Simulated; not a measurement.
## LaO (CsCl-type structure)

Computed with an electronic-structure code (plane waves, PAW, 420 eV cutoff): PBE, scalar-relativistic, no spin polarisation, 12×12×12 k-mesh, Gaussian smearing of 0.05 eV; PAW files: the program's generated set soft_2.

```yaml
crystal:
  lattice:
    - [3.16011, 0.00000, 0.00000]
    - [0.00000, 3.16011, 0.00000]
    - [0.00000, 0.00000, 3.16011]
  atoms:
    - { symbol: La, position: [0.00000, 0.00000, 0.00000] }
    - { symbol: O, position: [0.50000, 0.50000, 0.50000] }
```

The start was a prototype's sites filled with these elements, not a measured cell.

The cell is relaxed to zero pressure at this level.

The cell has space group Pm-3m (read at 0.01 Å). In it the stress is -0.07, -0.07, -0.07, 0.00, 0.00, 0.00 GPa and the largest force component 0.000 eV/Å. Each change below starts from this cell, without further relaxation. Stress is in GPa, positive in compression, in the order xx, yy, zz, yz, xz, xy; energies are counted from the cell above and are free energies with the smearing's entropy, which match forces and stress in a metal.

Task: One atom was moved along a Cartesian axis, and these forces appeared. Which atom, and about how far?
| atom | Fx (eV/Å) | Fy | Fz |
| --- | --- | --- | --- |
| La1 | 0.000 | 0.000 | -0.416 |
| O2 | 0.000 | 0.000 | 0.416 |

Result: Atom 1 (La) is moved by 0.20 Å along z; the energy changes by 41.6 meV per cell. Moving the other atom the opposite way is the same thing.

Task: What happens when atom 2 (O) is moved by 0.12 Å along x?

Result: The energy changes by 15.0 meV per cell, and the force on it along the shift is -0.249 eV/Å (−F/u = 2.08 eV/Å²). Stress: 0.29, 0.62, 0.62, 0.00, 0.00, 0.00.
```
atom  Fx (eV/Å)     Fy     Fz
 La1      0.249  0.000  0.000
  O2     -0.249  0.000  0.000
```
In a harmonic crystal the energy would rise by −½F·u = ½ × 2.08 × 0.12² eV = 15.0 meV, which matches.

Task: What stress follows from an engineering strain of -2 % in xy, atoms carried along?

Result: -0.05, -0.05, 0.06, 0.00, 0.00, 0.61 GPa; the energy changes by 1.2 meV per cell.
The change of the stress over the strain gives a clamped-atom stiffness of about 30 GPa for this component.
In a harmonic crystal the energy would rise by V(½Cε² − σ₀ε), with σ₀ the stress of the unstrained cell, = 1.2 meV, which matches.

Task: What stress follows from an engineering strain of 1 % in xy, atoms carried along?

Result: -0.07, -0.07, -0.03, 0.00, 0.00, -0.29 GPa; the energy changes by 0.3 meV per cell.
The change of the stress over the strain gives a clamped-atom stiffness of about 29 GPa for this component.

Task: All atoms and the cell are disturbed at random:
```
CELL_PARAMETERS angstrom
3.15555 -0.00140 -0.00452
-0.00140 3.25071 0.01212
-0.00452 0.01212 3.12885
ATOMIC_POSITIONS crystal
La 0.97388 0.97295 0.96471
O 0.52612 0.52705 0.53529
```
Give the energy change, the stress and the forces.

Result: 136.3 meV per cell; stress 3.67, -2.43, 5.75, 2.11, 2.24, 1.84 GPa.
```
atom  Fx (eV/Å)      Fy      Fz
 La1      0.451   0.450   0.533
  O2     -0.451  -0.450  -0.533
```

Task: All atoms and the cell are disturbed at random:
```xyz
2
Lattice="3.1803 -0.0181 -0.0395 -0.0181 3.1458 0.0201 -0.0395 0.0201 3.1256" Properties=species:S:1:pos:R:3 pbc="T T T"
La    0.0150    0.0423    0.0116
O     1.5464    1.5316    1.5415
```
Give the energy change, the stress and the forces.

Result: 17.0 meV per cell; stress -0.46, 1.79, 3.43, -0.21, 0.91, 0.49 GPa.
```
atom  Fx (eV/Å)      Fy      Fz
 La1     -0.096  -0.195  -0.050
  O2      0.096   0.195   0.050
```

For elements this heavy, spin–orbit coupling would shift levels and gaps; it isn't included here. The cell is a metal with an odd number of electrons, and spin polarisation wasn't tried.

Cost: 7 timed runs behind this (PBE single point; inputs of 2 atoms) took 3 to 14 s of wall time each (median 5.1 s), on 2 threads of Arm Neoverse V2. Launch command: `dft run input.yaml --threads 2 --pin off --max-ram 2662MiB --backend cpu --events-out ev --progress --plain --runs-dir out`. The hosts were shared with other jobs. The program was a development build.
